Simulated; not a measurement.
Method: DFT PBE, scalar-relativistic, plane waves, PAW. All cells share a 420 eV cutoff and Γ-centred k meshes spaced at most about 0.3 Å⁻¹ (about 0.25 or finer for metals, 2π included). No spin polarisation.

These are static total energies at zero pressure.

Two relaxed structures of Sn4F3:

1.

Space group Immm (No. 71). a = 3.064 Å, b = 9.008 Å, c = 12.238 Å, α = 90.00°, β = 90.00°, γ = 90.00°
```
atom  site  symmetry       x       y       z
  Sn    4g       m2m  0.0000  0.7119  0.0000
  Sn    4j       mm2  0.0000  0.5000  0.3101
   F    2b       mmm  0.5000  0.0000  0.0000
   F    4j       mm2  0.0000  0.5000  0.8919
```

2.

Space group R-3m:H (No. 166). a = 4.301 Å, b = 4.301 Å, c = 27.954 Å, α = 90.00°, β = 90.00°, γ = 120.00°
```
atom  site  symmetry       x       y       z
  Sn    6c        3m  0.0000  0.0000  0.2839
  Sn    6c        3m  0.0000  0.0000  0.1397
   F    3a       -3m  0.0000  0.0000  0.0000
   F    6c        3m  0.3333  0.6667  0.0344
```

Question: Which would you expect to be lower, and how large is the difference?

Answer: Cell 2 is lower, by 91 meV/atom. Cell 1 has space group Immm (No. 71), 24.1 Å³/atom and no gap on its mesh; cell 2 has space group R-3m (No. 166), 21.3 Å³/atom and no gap. Counting F atoms around Sn (those within 1.25 times the shortest such distance or 1.15 times the sum of covalent radii; the shortest distance is added where it is long for a bond; a slash parts the counts of unlike sites), cell 1 has Sn 2 from 2.3 Å and cell 2 has Sn 4 from 3.9 Å/4+3 from 2.3 Å. Both come from invented guesses. The lowest form computed isn't among them: it has space group P4/nmm (No. 129), 20.9 Å³/atom and lies 105 meV/atom below the best shown.

Weakly bound directions are ill-defined at this level, which has no dispersion term (Immm, R-3m), and this can change margins and order among such cells. In Immm, R-3m an odd number of electrons in the primitive cell allows no gap without spin; a larger cell or a magnetic state could open one. Cells relaxed within their symmetry can be saddle points. Some candidate types were left out of the draw beforehand, so a known form may be missing.
